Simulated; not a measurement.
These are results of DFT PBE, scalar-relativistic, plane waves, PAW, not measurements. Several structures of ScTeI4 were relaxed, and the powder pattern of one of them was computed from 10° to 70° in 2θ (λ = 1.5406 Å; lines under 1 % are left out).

Cu Kα1 powder pattern (kinematic, no thermal factors).
```csv
2θ (°),relative intensity
11.52,100
15.82,7
20.02,12
23.16,13
25.62,43
28.17,72
30.80,22
31.95,18
34.07,15
34.81,5
35.05,4
37.99,4
38.67,18
39.83,6
40.70,25
42.44,6
43.92,2
44.97,15
47.35,1
48.15,3
50.23,13
51.90,5
52.65,23
53.22,6
54.09,6
54.60,1
54.65,11
54.77,2
57.39,9
58.26,2
58.79,1
60.25,2
61.46,5
62.25,6
62.72,2
64.83,3
65.29,2
66.56,10
66.79,2
67.96,1
68.04,2
69.84,3
```

Task: Which structure gives it?
A. Space group P6/mmm (No. 191), hexagonal, a = 6.836 Å, c = 5.875 Å. Around Sc lie 2 Te at 2.94 Å; Te is surrounded by 2 Sc at 2.94 Å; I is surrounded by 2 I at 2.93–2.95 Å.
B. Space group P-6m2 (No. 187), hexagonal, a = 8.861 Å, c = 5.598 Å. Around Sc lie 3 I at 2.75 Å and 2 Te at 2.80 Å; Te has 2 Sc at 2.80 Å; I on a site of symmetry -6m2 has 6 I at 3.66 Å; 1 more site not described.
C. Space group Cmmm (No. 65), orthorhombic, a = 9.768 Å, b = 11.820 Å, c = 4.615 Å. Around Sc lie 2 I at 2.75 Å and 4 I at 3.02 Å; Te is surrounded by 2 I at 2.93 Å; I on a site of symmetry 2mm has 1 Te at 2.93 Å and 2 Sc at 3.02 Å; 1 more site not described.

Result: B. Its strongest line, at 2θ = 11.52°, has d = λ/(2 sin θ) = 7.674 Å and is the (1 0 0) reflection of the conventional P-6m2 cell with a = 8.861 Å, c = 5.598 Å. The others have their strongest lines at 26.0° (A); 24.5° (C).

The cells needn't be stable.
